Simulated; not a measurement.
Computed with an electronic-structure code, DFT PBE, scalar-relativistic, plane waves, PAW, and for the lanthanide a 4f-in-core norm-conserving potential. Settings: cutoff 770 eV, Γ-centred meshes spaced at most about 0.3 Å⁻¹, and about 0.25 Å⁻¹ or finer for metals (2π included), Gaussian smearing. No spin polarisation.

Each guess is relaxed in cell and atoms at zero pressure, on a coarse mesh first where it starts far from rest and then on a converged one. The steps can't lower the symmetry of the start, but it can rise. Energies are static (0 K, no zero-point motion).

Two unrelaxed guesses for NaErBr4:

A.

```xyz
6
Lattice="4.4151 0.0000 0.0000 -2.2075 3.8236 0.0000 0.0000 0.0000 9.4385" Properties=species:S:1:pos:R:3 pbc="T T T"
Na    0.0000    0.0000    0.0000
Er    0.0000    0.0000    4.7192
Br    0.0000    2.5490    6.9917
Br    0.0000    2.5490    2.4467
Br    2.2076    1.2745    6.9917
Br    2.2076    1.2745    2.4467
```

B.

```xyz
6
Lattice="4.4325 0.0000 0.0000 0.0000 4.4325 0.0000 0.0000 0.0000 7.5875" Properties=species:S:1:pos:R:3 pbc="T T T"
Na    0.0000    0.0000    0.0000
Er    2.2163    2.2163    3.7938
Br    2.2163    2.2163    5.9730
Br    2.2163    2.2163    1.6145
Br    2.2163    0.0000    3.7938
Br    0.0000    2.2163    3.7938
```

Question: Do they relax into the same structure? If not, which is lower?

Answer: No. B ends lower, by 0.75 eV/atom. A: P6/mmm at 26.6 Å³/atom → P6/mmm at 29.6 Å³/atom; B: P4/mmm at 24.8 Å³/atom → P4/mmm at 45.2 Å³/atom. Counting Br atoms around Er and Na (those within 1.25 times the shortest such distance or 1.15 times the sum of covalent radii, 1.27 where that leaves under three; a plus sign parts nearer from farther groups; the shortest distance is added where it exceeds 1.18 times the sum of covalent radii), the end of A has Na 12 from 3.7 Å, Er 12 and the end of B has Na 8+8 from 4.3 Å, Er 6. End of A. Conventional cell: a = 5.202 Å, c = 7.585 Å. Na is surrounded by 12 Br at 3.69 Å and 2 Er at 3.79 Å; Er is surrounded by 12 Br at 3.43 Å and 2 Na at 3.79 Å; Br has 3 Br at 3.00 Å, 1 Br at 3.31 Å, 3 Er at 3.43 Å and 3 Na at 3.69 Å. End of B. Conventional cell: a = 5.478 Å, c = 9.033 Å. Na has 8 Br at 4.25 Å (long against the sum of covalent radii); Er is surrounded by 6 Br at 2.74–2.76 Å; Br on a site of symmetry 4mm has 1 Er at 2.76 Å, 1 Br at 3.52 Å, 4 Br at 3.88 Å and 4 Na at 4.25 Å; 1 more site not described.

Ends held by symmetry can be saddle points. Neither end is the lowest form computed: that has Na and Er ordered on fluorite sites, space group P4/mmm (No. 123) and lies 93 meV/atom below the better end. No dispersion correction is applied, so the spacing and binding between layers, chains or molecules are poorly described (P4/mmm), and this can change margins and order among such cells.

Some candidate types were left out of the draw beforehand, so a known form may be missing.

The lanthanide is trivalent by construction, without f bands, f moments or other valences.
